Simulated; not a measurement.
Put BiSe2 in P6/mmm (No. 191): Bi on 1b; Se on 2c.

Method: DFT PBE, scalar-relativistic, plane waves, PAW. Cutoff 420 eV, Γ-centred mesh, Gaussian smearing, no spin polarisation.

Energies over the elements count from the elements' standard structures at the same level, with no fitted energy shifts.

Task: Which cell and coordinates does it relax to?

Result:

Space group P6/mmm (No. 191). a = 4.861 Å, b = 4.861 Å, c = 3.668 Å, α = 90.00°, β = 90.00°, γ = 120.00°
| atom | site | symmetry | x | y | z |
| --- | --- | --- | --- | --- | --- |
| Bi | 1b | 6/mmm | 0.0000 | 0.0000 | 0.5000 |
| Se | 2c | -6m2 | 0.3333 | 0.6667 | 0.0000 |

Bi is surrounded by 12 Se at 3.35 Å and 2 Bi at 3.67 Å; Se has 3 Se at 2.81 Å, 6 Bi at 3.35 Å and 2 Se at 3.67 Å. Another local minimum with the same sites may exist.

Task: And its energy and gap?

Result: The formation energy is +0.25 eV/atom and the gap on the 12×12×12 mesh of the 3-atom cell is 0 eV (a metal). The separate elements lie lower, so it is unstable against them.

The last run used Gaussian smearing of 0.10 eV. These runs have no spin–orbit coupling, which can matter for Bi. An odd number of electrons in the primitive cell allows no gap without spin; a larger cell or a magnetic state could open one. The reference form of Se is held partly by dispersion forces, which this level lacks. Symmetry constrained the relaxation, so the result can be a saddle point. Another cell of BiSe2 relaxed alike, in P4/mmm, lies 194 meV/atom lower, so this cell isn't the stable form at this level.

Wall time of the runs with 3 atoms in the input, where recorded: PBE single point, 5.3 s; PBE cell relaxation (5 runs), 11 to 90 s each. They ran on one thread of Intel Xeon at 2.7 GHz. Launch command: `dft run input.yaml --threads 1 --pin off --max-ram 2560MiB --backend cpu --events-out ev --progress --plain --runs-dir out`. This isn't a like-for-like benchmark. The hosts were shared, and the program was a development build.
